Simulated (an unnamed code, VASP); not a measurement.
# One calculation of Ag, two programs

Contents of INCAR:

```
PREC = Accurate
ENCUT = 520
EDIFF = 1E-6
ISMEAR = -1
SIGMA = 0.1
LREAL = F
LASPH = T
NELM = 80
ALGO = Normal
ISIF = 2
LWAVE = F
LCHARG = F
GGA = PS
NBANDS = 24
```

Contents of KPOINTS:

```
Automatic mesh
0
Gamma
  13 13 5
```

Contents of POSCAR:

```
Ag
1.0
    0.0000000000      2.0272174536     -2.0272174536
   -2.0272174536      0.0000000000      2.0272174536
    4.0544349071      4.0544349071      4.0544349071
Ag
3
Direct
    0.0000000000      0.0000000000      0.0000000000
    0.3333333330      0.6666666670      0.3333333330
    0.6666666670      0.3333333330      0.6666666670
```

Input for the unnamed code:

```yaml
crystal:
  lattice:
    - [0.0, 2.0272174536, -2.0272174536]
    - [-2.0272174536, 0.0, 2.0272174536]
    - [4.0544349071, 4.0544349071, 4.0544349071]
  atoms:
    - { symbol: Ag, position: [0.0, 0.0, 0.0] }
    - { symbol: Ag, position: [0.333333333, 0.666666667, 0.333333333] }
    - { symbol: Ag, position: [0.666666667, 0.333333333, 0.666666667] }
kpoints:
  mp_grid: { grid: [13, 13, 5] }
scf:
  occupations: { method: fermi_dirac, width: 0.1 }
hamiltonian:
  xc: pbesol
  pseudopotentials: { kind: all_electron, lapw: { basis_error: 0.001 } }
output:
  forces: true
  stress: true
  eigenvalues: true
```

Alike in both runs: task single point; functional PBEsol; k mesh 13 × 13 × 5; occupations fermi-dirac, width 0.1 eV; no spin polarisation.

|  | VASP | unnamed code |
| --- | --- | --- |
| version | VASP 6.6.1 | unnamed code |
| potentials or method | VASP PAW PBE potentials, release 64 (Ag) | all-electron LAPW, scalar-relativistic |
| plane-wave cutoff (eV) | 520 | see its input |

|  | VASP | unnamed code | unnamed code less VASP |
| --- | --- | --- | --- |
| pressure (GPa) | -0.4 | -0.1 | +0.20 |

The unnamed code ran all-electron here, so the differences hold the error of VASP's frozen core and of both bases.

Caveats: the PAW data sets were made with another functional, which shifts forces and pressure a little (VASP); the run breaks the cell's symmetry a little (VASP).

Run times:

- unnamed code: 17 s of wall time on 2 threads of an Intel Xeon Platinum 8375C (Ice Lake), started by `dft run input.yaml --threads 2 --pin off --max-ram 4096MiB --backend cpu --events-out ev --progress --plain --runs-dir out`.

Each run was timed once on a host shared with other jobs, which can slow it. A time includes anything else that the run computed. The unnamed code was a development build. These times show the scale of the cost.
